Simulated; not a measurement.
All cells: G0W0@PBE, full frequency by contour deformation, all-electron datasets in plane waves (scalar-relativistic, Gaussian nuclei); response cutoff 200 eV, empty bands to 200 eV, primitive cells on a 4×4×4 mesh, no spin-orbit coupling. Band edges are those of the mesh. The mesh is coarse, the sums aren't at the basis limit and many cells are compressed or hypothetical, so the values aren't those of the ambient crystals.

Task: Which cell has the G0W0 gap between the Kohn-Sham band edges equal to 6.21 eV?
A. NaF (Fm-3m), 2 atoms, 11.9 Å³ an atom
B. SiC (F-43m), 2 atoms, 9.3 Å³ an atom
C. BN (F-43m), 2 atoms, 5.3 Å³ an atom
D. TlCl (Pm-3m), 2 atoms, 27.4 Å³ an atom
E. GaN (F-43m), 2 atoms, 11.1 Å³ an atom

Result: C. The others: NaF 10.94 eV, TlCl 3.15 eV, SiC 2.11 eV, GaN 3.02 eV.

Model cells at fixed atoms, which needn't be the relaxed known crystals.
